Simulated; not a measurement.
An ordered 8-atom cell of InGaN2 on the wurtzite lattice (Pmn2_1) at its r2SCAN geometry, run in a plane-wave code at 2 levels of theory. No magnetic order. The prototype was imposed, so other structures may be more stable.

The PBE+SOC input:
```yaml
crystal:
  lattice:
    - [3.347901368, 0.0, 0.0]
    - [0.0, 5.8921774002, 0.0]
    - [0.0, 0.0, 5.4088608539]
  atoms:
    - { symbol: Ga, position: [0.0, 0.080414177, 0.0034939334] }
    - { symbol: In, position: [0.5, 0.594601438, 0.0027425937] }
    - { symbol: Ga, position: [0.5, 0.919585823, 0.5034939334] }
    - { symbol: In, position: [0.0, 0.405398562, 0.5027425937] }
    - { symbol: "N", position: [0.0, 0.0590597347, 0.6374851438] }
    - { symbol: "N", position: [0.5, 0.6063874225, 0.606278329] }
    - { symbol: "N", position: [0.5, 0.9409402653, 0.1374851438] }
    - { symbol: "N", position: [0.0, 0.3936125775, 0.106278329] }
kpoints:
  mp_grid: { grid: [8, 4, 6] }
  band_path:
    path:
      - [0.0, 0.0, 0.0]
      - [0.5, 0.0, 0.0]
      - [0.5, 0.5, 0.0]
      - [0.0, 0.5, 0.0]
      - [0.0, 0.0, 0.5]
      - [0.5, 0.0, 0.5]
      - [0.5, 0.5, 0.5]
      - [0.0, 0.5, 0.5]
    npoints: 1
hamiltonian:
  xc: pbe
scf:
  occupations: { method: fermi_dirac, width: 0.02 }
  n_extra_bands: 12
magnetization:
  noncollinear: true
  spin_orbit: true
output:
  forces: true
  stress: true
  eigenvalues: true
```

Main results, then, where recorded, the levels near the gap in eV from the Fermi energy (columns number the bands from 0), one row a point of the path (Γ, X, S, Y, Z, U, R, T):
```
Crystal: 8 atoms, lattice volume = 106.698 Å³
Symmetry: 4 space group operations + 4 with time reversal
Magnetic group: BNS 31.124 (UNI 222)
```
```
Basis set: ecut = 420 eV, 2115 PW (Γ)
k-points: 60 of 192 (time reversal used)
SCF converged after 10 iterations
Free energy (F): -20302.639002 eV
Fermi energy:    10.082837 eV
--- Forces (eV/Å), atoms counted from 1 ---
  atom   1  Ga      0.00000    -0.05872    -0.01438
  atom   2  In      0.00000      0.02674      0.00617
  atom   3  Ga      0.00000      0.05872    -0.01438
  atom   4  In      0.00000    -0.02674      0.00617
  atom   5  N       0.00000      0.00976    -0.01508
  atom   6  N       0.00000    -0.04271      0.02330
  atom   7  N       0.00000    -0.00976    -0.01508
  atom   8  N       0.00000      0.04271      0.02330
--- Stress (GPa, compression-positive) ---
        4.711674       0.000000       0.000000
        0.000000       4.837725       0.000000
        0.000000       0.000000       4.960962
  P = ⅓ Tr σ = 4.8368 GPa (48.368 kbar)
```
```tsv
band_62	band_63	band_64	band_65	band_66	band_67	band_68	band_69	band_70	band_71	band_72	band_73	band_74	band_75	band_76	band_77
-1.368	-1.368	-1.107	-1.107	-0.487	-0.487	-0.459	-0.459	-0.233	-0.233	0.230	0.230	2.697	2.697	4.228	4.228
-3.843	-3.843	-2.248	-2.248	-2.243	-2.243	-2.064	-2.064	-1.999	-1.999	4.743	4.743	4.755	4.755	5.369	5.369
-2.911	-2.911	-2.252	-2.252	-2.191	-2.191	-1.280	-1.280	-1.275	-1.275	3.941	3.941	3.944	3.944	4.138	4.138
-1.662	-1.662	-1.157	-1.157	-1.084	-1.084	-0.996	-0.996	-0.456	-0.456	2.626	2.626	2.769	2.769	4.409	4.409
-1.972	-1.972	-0.996	-0.996	-0.996	-0.996	-0.661	-0.661	-0.661	-0.661	2.649	2.649	2.649	2.649	3.670	3.670
-3.276	-3.276	-2.131	-2.131	-2.125	-2.125	-1.372	-1.372	-1.362	-1.362	4.580	4.580	4.636	4.636	4.800	4.800
-2.262	-2.262	-1.916	-1.916	-1.903	-1.903	-1.682	-1.682	-1.678	-1.678	3.131	3.131	3.146	3.146	3.797	3.797
-1.930	-1.930	-1.657	-1.657	-1.657	-1.657	-1.056	-1.056	-1.056	-1.056	3.647	3.647	3.647	3.647	4.131	4.131
```

The PBE+SOC gap is direct at Γ: 0.46 eV.

**Question.** In the first input these blocks are replaced (the band path and keys that only write files left aside):
```yaml
kpoints:
  mp_grid: { grid: [4, 4, 4] }
hamiltonian:
  xc: hse06
scf:
  occupations: { method: fixed }
  n_extra_bands: 6
```
(magnetization left out)
What comes out?

**Answer.**
```
Basis set: ecut = 420 eV, 2115 PW (Γ)
k-points: 27 of 64 (time reversal used)
Exchange kernel: α = 0.2500, screened, ω = 0.2079 Å⁻¹, Wigner–Seitz truncation, v(0) = 1033.4093 eV·Å³, q-mesh 4×4×4
hybrid outer 1: dexx = +3.739e-2 eV, tail = 9.12e-5 eV
hybrid outer 2: dexx = +1.365e-6 eV, tail = 3.31e-8 eV, Δε = 2.72e-3 eV, ΔF = 3.92e-3 eV/Å
hybrid SCF converged: 2 outer / 12 inner (+5 warm-up)
Free energy (F): -20307.214430 eV
Fermi energy:    9.085475 eV
--- Forces (eV/Å), atoms counted from 1 ---
  atom   1  Ga      0.00000      0.00885      0.00968
  atom   2  In      0.00000    -0.04263    -0.01127
  atom   3  Ga      0.00000    -0.00885      0.00968
  atom   4  In      0.00000      0.04263    -0.01127
  atom   5  N       0.00000      0.10318    -0.04442
  atom   6  N       0.00000    -0.14848      0.04603
  atom   7  N       0.00000    -0.10318    -0.04442
  atom   8  N       0.00000      0.14848      0.04603
--- Stress (GPa, compression-positive) ---
       -0.506915       0.000000       0.000000
        0.000000      -1.078133       0.000000
        0.000000       0.000000      -0.972565
  P = ⅓ Tr σ = -0.8525 GPa (-8.525 kbar)
```
```tsv
band_31	band_32	band_33	band_34	band_35	band_36	band_37	band_38
-1.189	-0.961	-0.237	-0.215	0.000	1.535	4.193	5.835
-3.832	-2.161	-2.161	-1.929	-1.929	6.313	6.313	6.896
-2.870	-2.120	-2.120	-1.111	-1.111	5.439	5.439	5.641
-1.567	-0.980	-0.893	-0.801	-0.250	4.070	4.194	5.991
-1.853	-0.793	-0.793	-0.471	-0.471	4.104	4.104	5.089
-3.303	-2.026	-2.026	-1.197	-1.197	6.094	6.094	6.351
-2.185	-1.787	-1.787	-1.540	-1.540	4.496	4.496	5.254
-1.817	-1.506	-1.506	-0.910	-0.910	5.169	5.169	5.628
```
The HSE06 gap is direct at Γ: 1.54 eV. With the atoms held, the mean pressure is -0.9 GPa (compression positive). (The program warns that its thresholds are loose for a hybrid's stress.)

The hybrids run on coarser meshes, which limits their stresses and small splittings of levels.

Totals of different functionals, or with and without spin-orbit coupling, can't be compared.

Only the levels marked +SOC include spin-orbit coupling.

The meshes of the hybrids are coarse, so their gaps aren't converged to the digits shown.

Run times: 5 timed runs behind this (inputs of 8 atoms) took 18 s to 2.4 min of wall time each (median 73 s), on 4 threads of Arm Neoverse V1. Among them: PBE band structure, 18 s; PBE relaxation, 50 s; r2SCAN relaxation, 84 s; HSE06 single point, 2.4 min. Launch command: `dft run input.yaml --threads 4 --pin off --max-ram 6451MiB --backend cpu --events-out ev --progress --plain --runs-dir out`. Each time covers all that its run computed. The hosts were shared with other jobs. The program was a development build.
